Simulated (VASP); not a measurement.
## Mg2Sn in VASP 6.6.1, single-point calculation

INCAR

```
ISIF = 2
GGA = AM
PREC = Accurate
EDIFF = 1E-7
IBRION = -1
NELM = 84
NSW = 0
ISMEAR = -1
ENCUT = 520
LREAL = .FALSE.
LASPH = .TRUE.
LCHARG = .FALSE.
NBANDS = 16
SIGMA = 0.02
LWAVE = .FALSE.
```

KPOINTS

```
KPOINTS created by Atomic Simulation Environment
0
Gamma
6 6 6
0 0 0
```

POSCAR

```
Sn Mg
 1.0000000000000000
     0.0000000000000000    3.3799352828128368    3.3799352828128368
     3.3799352828128368   -0.0000000000000000    3.3799352828128368
     3.3799352828128368    3.3799352828128368    0.0000000000000000
 Sn  Mg
   1   2
Cartesian
 -0.0000000000000000  0.0000000000000000 -0.0000000000000000
  1.6899676414064184  1.6899676414064184  1.6899676414064184
  5.0699029242192548  5.0699029242192548  5.0699029242192548
```

The recommended PBE PAW datasets give the neutral cell 18 valence electrons.

Command

```
mpirun -np 1 vasp_std
```

OSZICAR

```
N       E                     dE             d eps       ncg     rms          rms(c)
DAV:   1     0.950600343835E+02    0.95060E+02   -0.83493E+03   512   0.119E+03
DAV:   2    -0.196541097004E+00   -0.95257E+02   -0.92412E+02   536   0.292E+02
DAV:   3    -0.784061027140E+01   -0.76441E+01   -0.75973E+01   656   0.753E+01
DAV:   4    -0.804629457306E+01   -0.20568E+00   -0.20565E+00   648   0.133E+01
DAV:   5    -0.805494800130E+01   -0.86534E-02   -0.86530E-02   720   0.250E+00    0.326E+00
DAV:   6    -0.778964529389E+01    0.26530E+00   -0.21196E-01   640   0.187E+00    0.178E+00
DAV:   7    -0.771463910334E+01    0.75006E-01   -0.19991E-01   640   0.272E+00    0.438E-01
DAV:   8    -0.771565818435E+01   -0.10191E-02   -0.19064E-02   640   0.143E+00    0.209E-01
DAV:   9    -0.771602632824E+01   -0.36814E-03   -0.23821E-03   624   0.462E-01    0.611E-02
DAV:  10    -0.771599275579E+01    0.33572E-04   -0.23207E-04   592   0.826E-02    0.310E-02
DAV:  11    -0.771602638629E+01   -0.33630E-04   -0.16613E-04   552   0.916E-02    0.159E-02
DAV:  12    -0.771603449049E+01   -0.81042E-05   -0.24500E-05   592   0.218E-02    0.201E-02
DAV:  13    -0.771603294814E+01    0.15423E-05   -0.42396E-06   600   0.193E-02    0.358E-03
DAV:  14    -0.771603288976E+01    0.58387E-07   -0.10806E-06   640   0.907E-03    0.157E-03
DAV:  15    -0.771603291019E+01   -0.20433E-07   -0.32145E-08   376   0.163E-03
   1 F= -.77160329E+01 E0= -.77159463E+01  d E =-.173245E-03
```

Standard output (part)

```
POSCAR found type information on POSCAR SnMg
 POSCAR found :  2 types and       3 ions
 LDA part: xc-table for (Slater+PW92), standard interpolation
 POSCAR, INCAR and KPOINTS ok, starting setup
 WAVECAR not read
 entering main loop
```

From OUTCAR

```
k-points           NKPTS =     16   k-points in BZ     NKDIM =     16   number of bands    NBANDS=     16

   NELECT =      18.0000    total number of electrons

   dimension x,y,z NGX =    36 NGY =   36 NGZ =   36
   dimension x,y,z NGXF=    72 NGYF=   72 NGZF=   72

  energy-cutoff  :      520.00
  volume of cell :       77.22
      direct lattice vectors                 reciprocal lattice vectors
     0.000000000  3.379935283  3.379935283    -0.147931827  0.147931827  0.147931827
     3.379935283  0.000000000  3.379935283     0.147931827 -0.147931827  0.147931827
     3.379935283  3.379935283  0.000000000     0.147931827  0.147931827 -0.147931827

 k-points in reciprocal lattice and weights: KPOINTS created by Atomic Simulation Env
   0.00000000  0.00000000  0.00000000       0.005
   0.16666667  0.00000000  0.00000000       0.037
   0.33333333  0.00000000  0.00000000       0.037
   0.50000000  0.00000000  0.00000000       0.019
   0.16666667  0.16666667  0.00000000       0.028
   0.33333333  0.16666667  0.00000000       0.111
   0.50000000  0.16666667  0.00000000       0.111
  -0.33333333  0.16666667  0.00000000       0.111
   ...

 E-fermi :   4.1776

 k-point     1 :       0.0000    0.0000    0.0000
  band No.  band energies     occupation
      1     -16.6952      2.00000
      2     -16.6952      2.00000
      3     -16.6952      2.00000
      4     -16.6574      2.00000
      5     -16.6574      2.00000
      6      -4.8821      2.00000
      7       4.2434      0.07190
      8       4.2434      0.07190
      9       4.2434      0.07190
     10       5.6161      0.00000
     11       6.3755      0.00000
     12       6.3755      0.00000
     13       6.3755      0.00000
     14       8.3557      0.00000
     15       9.6676      0.00000
     16       9.6676      0.00000

 k-point     2 :       0.1667    0.0000    0.0000
  band No.  band energies     occupation
      1     -16.6950      2.00000
      2     -16.6943      2.00000
      3     -16.6943      2.00000
      4     -16.6573      2.00000
      5     -16.6573      2.00000
      6      -4.6597      2.00000
      7       2.3807      2.00000
      8       3.9415      1.99999
      9       3.9415      1.99999
     10       5.5969      0.00000
     11       6.8047      0.00000
     12       6.8047      0.00000
     13       7.6649      0.00000
     14       8.6100      0.00000
     15       8.6100      0.00000
     16       9.1819      0.00000

 k-point     3 :       0.3333    0.0000    0.0000
  band No.  band energies     occupation
      1     -16.6946      2.00000
      2     -16.6927      2.00000
      3     -16.6927      2.00000
      4     -16.6570      2.00000
      5     -16.6570      2.00000
      6      -4.0724      2.00000
      7       0.3647      2.00000
      8       3.5531      2.00000
      9       3.5531      2.00000
     10       5.0860      0.00000
     11       6.6721      0.00000
     12       6.6721      0.00000
     13       8.4891      0.00000
     14       9.4303      0.00000
     15       9.4303      0.00000
     16       9.8517      0.00000

 ...

  Total       -0.0913121     -0.0913121     -0.0913121      0.0000000      0.0000000     -0.0000000
  in kB       -1.8944534     -1.8944534     -1.8944534      0.0000000      0.0000000     -0.0000000
  external PRESSURE =      -1.8944534 kB  Pullay stress =       0.0000000 kB

 POSITION                                       TOTAL-FORCE (eV/Angst)
 -----------------------------------------------------------------------------------
      0.00000      0.00000      0.00000        -0.000000     -0.000000      0.000000
      1.68997      1.68997      1.68997        -0.000000      0.000000     -0.000000
      5.06990      5.06990      5.06990         0.000000      0.000000      0.000000
 -----------------------------------------------------------------------------------
    total drift:                               -0.000000      0.000000      0.000000

  FREE ENERGIE OF THE ION-ELECTRON SYSTEM (eV)
  ---------------------------------------------------
  free  energy   TOTEN  =        -7.7160329102 eV

  energy  without entropy=       -7.7158596653  energy(sigma->0) =       -7.71594629
```

It converged. Results: gap between bands v and c on the k mesh -0.13 eV (bands overlap: a metal); least direct gap on the k mesh 1.37 eV; pressure -0.2 GPa. Band v is the last that the valence electrons fill when counted band by band, and c is the next.

On sound settings PBE gives a gap of -0.16 eV on its mesh and a pressure of 0.9 GPa for the intended cell.

The run took about 28 s on one core of a shared host (Intel Xeon Platinum 8488C) and held 0.21 GiB at most.
